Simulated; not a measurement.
Computed with DFT PBE, scalar-relativistic, plane waves, PAW. All cells share a 420 eV cutoff and Γ-centred k meshes spaced at most about 0.3 Å⁻¹ (2π included). No spin polarisation in the final relaxations.

These are static total energies at zero pressure.

Two relaxed structures of SnGe2Se3:

A.

```
Sn Ge Se
1.0
     4.09186    0.00000    0.00000
    -2.04593    3.54366    0.00000
     0.00000    0.00000   10.07199
Sn Ge Se
1 2 3
Direct
  0.00000 0.00000 0.50000
  0.66667 0.33333 0.84162
  0.33333 0.66667 0.15838
  0.33333 0.66667 0.68290
  0.66667 0.33333 0.31710
  0.00000 0.00000 0.00000
```

B.

```
Sn Ge Se
1.0
     3.70733   -2.03517    0.00000
     3.70733    2.03517    0.00000
    -0.32192    0.00000   10.04344
Sn Ge Se
1 2 3
Cartesian
  7.3398 0.0000 0.0450
  2.0580 0.0000 6.6608
  4.6366 0.0000 3.4711
  0.0011 0.0000 4.9771
  2.5828 0.0000 1.7746
  4.8518 0.0000 8.1799
```

Question: Which is lower in energy, and by how much?

Answer: B is lower, by 12 meV/atom. The two are nearly one structure: a small distortion parts them. A has Sn and Ge ordered on rock salt sites, space group P-3m1 (No. 164), 24.3 Å³/atom and a gap of 0.20 eV on its mesh; B has Sn and Ge ordered on rock salt sites, space group Cm (No. 8), 25.3 Å³/atom and a gap of 0.29 eV. Counting Ge or Se atoms around Sn (for each partner element, those within 1.25 times its shortest distance or 1.15 times the sum of covalent radii, where it is the nearest in units of that sum or under 1.3), A and B both have Sn 6. The lower one is the more open, so pressure narrows the difference. Both come from invented guesses.

Kohn–Sham gaps at this level usually fall short of measured ones. Cells relaxed within their symmetry can be saddle points.

Of two of the runs behind this (PBE cell relaxation; inputs of 6 atoms), the shorter needed 60 s of wall time and the longer 2.7 min, on one thread of Intel Xeon 6975P-C (Granite Rapids). Launch command: `dft run input.yaml --threads 1 --pin off --max-ram 2560MiB --backend cpu --events-out ev --progress --plain --runs-dir out`. The hosts were shared with other jobs. The program was a development build.
